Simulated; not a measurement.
## Polymorphs of CaTa₂O₄

These are results of DFT PBE, scalar-relativistic, plane waves, PAW, not measurements. All cells share a 420 eV cutoff and Γ-centred k meshes spaced at most about 0.3 Å⁻¹ (about 0.25 or finer for metals, 2π included). No spin polarisation.

Formation energies are uncorrected and refer to the elements' standard structures at the same level (O₂ as a molecule).

These are static total energies at zero pressure. The comparison covers the computed candidates alone. Spin–orbit coupling, which can matter for Ta, is left out. Kohn–Sham gaps at this level usually fall short of measured ones.

Invented guesses were relaxed alike, and ends that match in structure were merged. ΔE counts from the first row. Coordination counts O atoms around Ca and Ta (those within 1.25 times the shortest such distance or 1.15 times the sum of covalent radii). The ends were matched against large subsets of the Crystallography Open Database and the Materials Project, so a missing match doesn't prove that a structure is unreported.

```tsv
#	reached from	type and space group	atoms	Å³/atom	coordination	ΔE (meV/atom)	gap on mesh (eV)	in databases
1	a cell proposed by chemical analogy	Pnnm (No. 58)	14	12.7	Ca 6, Ta 6	0	1.12	no match
2	a cell proposed by chemical analogy	Pmma (No. 51)	14	12.7	Ca 6, Ta 6	3	1.31	no match
3	random cell	I4/mmm (No. 139)	7	14.0	Ca 8, Ta 4	151	0.00	no match
```

The first two are tied within the noise. The first: Space group Pnnm (No. 58), orthorhombic, a = 5.045 Å, b = 11.792 Å, c = 2.995 Å. Ca is surrounded by 6 O at 2.32–2.35 Å, 2 Ca at 3.00 Å and 6 Ta at 3.39–3.43 Å; Ta has 6 O at 2.11–2.18 Å, 6 Ta at 2.93–3.00 Å and 3 Ca at 3.39–3.43 Å; O on its first site is surrounded by 3 Ta at 2.16–2.18 Å and 2 Ca at 2.35 Å; O on its second site has 3 Ta at 2.11–2.15 Å and 1 Ca at 2.32 Å. Its energy over the elements is −2.598 eV/atom. A negative formation energy is needed for stability but isn't enough: competing phases decide. An observed structure of this formula, if there is one, may be missing.

```xyz
14
Lattice="5.0448 0.0000 0.0000 0.0000 11.7924 0.0000 0.0000 0.0000 2.9954" Properties=species:S:1:pos:R:3 pbc="T T T"
Ca    0.0000    0.0000    0.0000
Ca    2.5224    5.8962    1.4977
Ta    0.7898    2.9838    1.4977
Ta    3.3122    2.9124    0.0000
Ta    1.7326    8.8800    0.0000
Ta    4.2550    8.8086    1.4977
O     1.6613    4.3072    0.0000
O     1.6024    1.6765    0.0000
O     4.1249    4.2197    1.4977
O     4.1837    1.5890    1.4977
O     0.8611   10.2034    1.4977
O     0.9200    7.5727    1.4977
O     3.4424   10.1159    0.0000
O     3.3835    7.4852    0.0000
```

The second: Space group Pmma (No. 51), orthorhombic, a = 11.759 Å, b = 3.001 Å, c = 5.027 Å. Ca is surrounded by 6 O at 2.34–2.35 Å, 2 Ca at 3.00 Å and 6 Ta at 3.39–3.41 Å; Ta on its first site has 6 O at 2.14–2.15 Å, 6 Ta at 2.90–3.00 Å and 4 Ca at 3.41 Å; Ta on its second site has 6 O at 2.11–2.19 Å, 6 Ta at 2.90–3.00 Å and 2 Ca at 3.39 Å; O on its first site has 3 Ta at 2.11–2.14 Å, 1 Ca at 2.34 Å and 1 O at 2.59 Å; 1 more site not described. Counting O atoms around Ca and Ta, the first and the second both have Ca 6, Ta 6. Cells relaxed within their symmetry can be saddle points.
